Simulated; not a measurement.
Level of theory: DFT PBE, scalar-relativistic, plane waves, PAW. All cells share a 420 eV cutoff and Γ-centred k meshes spaced about 0.3 Å⁻¹ or finer (0.25 for metals, 2π included). No spin polarisation.

All energies are static (0 K, no zero-point motion).

Compare these two cells of WS₃, each relaxed at this level.

A.

Space group P6_3/mmc (No. 194). a = 10.289 Å, b = 10.289 Å, c = 2.925 Å, α = 90.00°, β = 90.00°, γ = 120.00°
```
atom  site  symmetry       x       y       z
   W    2d      -6m2  0.3333  0.6667  0.7500
   S    6h       mm2  0.2283  0.4566  0.2500
```

B.

Space group Pmmn:1 (No. 59). a = 3.035 Å, b = 7.799 Å, c = 10.483 Å, α = 90.00°, β = 90.00°, γ = 90.00°
```tsv
atom	site	symmetry	x	y	z
W	2b	mm2	0.0000	0.5000	0.2416
S	4e	m..	0.0000	0.2141	0.6930
S	2b	mm2	0.0000	0.5000	0.0355
```

Question: Which is lower in energy, and by how much?

Answer: A is lower, by 4 meV/atom. A has space group P6_3/mmc (No. 194), 33.5 Å³/atom and a gap of 0.48 eV on its mesh; B has space group Pmmn (No. 59), 31.0 Å³/atom and a gap of 0.92 eV. Counting S atoms around W (those within 1.25 times the shortest such distance or 1.15 times the sum of covalent radii; a plus sign parts nearer from farther groups), A has W 6 and B has W 1+4. In A, W is surrounded by 6 S at 2.38 Å and 2 W at 2.93 Å; S has 2 W at 2.38 Å. In B, W has 1 S at 2.16 Å and 4 S at 2.36 Å; S on a site of symmetry m is surrounded by 2 W at 2.36 Å; S on a site of symmetry mm2 is surrounded by 1 W at 2.16 Å. Both come from trial cells of a structure search.

Weakly bound directions are ill-defined at this level, which has no dispersion term (P6_3/mmc, Pmmn), and this can change margins and order among such cells. Spin–orbit coupling, which can matter for W, is left out. Kohn–Sham gaps at this level usually fall short of measured ones. With atoms moved at random, A (by 8 meV/atom) fell into a lower structure and B came back.

Wall-clock times, where recorded: PBE cell relaxation (2 runs, 8 atoms), 74 s to 14 min each on one thread; PBE phonon run, 27 min on 3 threads. They ran on Arm Neoverse V1. Launch command of the longest: `dft run input.yaml --threads 3 --pin off --max-ram 7680MiB --backend cpu --events-out ev --progress --plain --runs-dir out`. The times give a sense of scale, and aren't a controlled comparison. The hosts were shared, so the times are rough. The program was a development build.
